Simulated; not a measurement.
## Relaxing rhodium (diamond)

Level of theory: DFT, PBE, plane waves (420 eV) with PAW, scalar-relativistic.

k-point mesh 10×10×10, Fermi-Dirac smearing 0.05 eV, starting moments 1.00 ×2 μB. Cell and atoms relax.

Starting structure:

```yaml
crystal:
  lattice:
    - [0.0, 2.647863974, 2.647863974]
    - [2.647863974, 0.0, 2.647863974]
    - [2.647863974, 2.647863974, 0.0]
  atoms:
    - { symbol: Rh, position: [0.125, 0.125, 0.125], spin: 1.0 }
    - { symbol: Rh, position: [0.875, 0.875, 0.875], spin: 1.0 }
hamiltonian:
  xc: pbe
  pseudopotentials:
    kind: paw
    paw:
      Rh: "pseudopotentials/Rh.paw"
basis:
  ecutwfc: 420
  fft_grid_basis: typed
kpoints:
  mp_grid: { grid: [10, 10, 10], shift: [0, 0, 0] }
magnetization:
  spin_polarized: true
scf:
  occupations: { method: fermi_dirac, width: 0.05 }
relax:
  max_steps: 60
  f_tol: 0.01
  cell: {}
```

Problem. The pressure at the start is 21.0 GPa. By how much does the volume change?

Solution. From 18.56 to 20.96 Å³ per atom, 12.9 %. The final cell has a = 5.514 Å.

Problem. How much energy does the relaxation gain?

Solution. 139.5 meV per atom.

Problem. Which magnetic state does it end in?

Solution. non-magnetic.

A run of the PBE relaxation behind this (2 atoms in its input) took 4.8 s of wall time on 2 threads of AMD EPYC 9R45 (Zen 5), with a peak memory of 0.42 GiB. Launch command: `dft run input.yaml --threads 2 --pin off --max-ram 6144MiB --backend cpu --events-out ev --progress --plain --runs-dir out`. The host was shared, and the program was a development build.
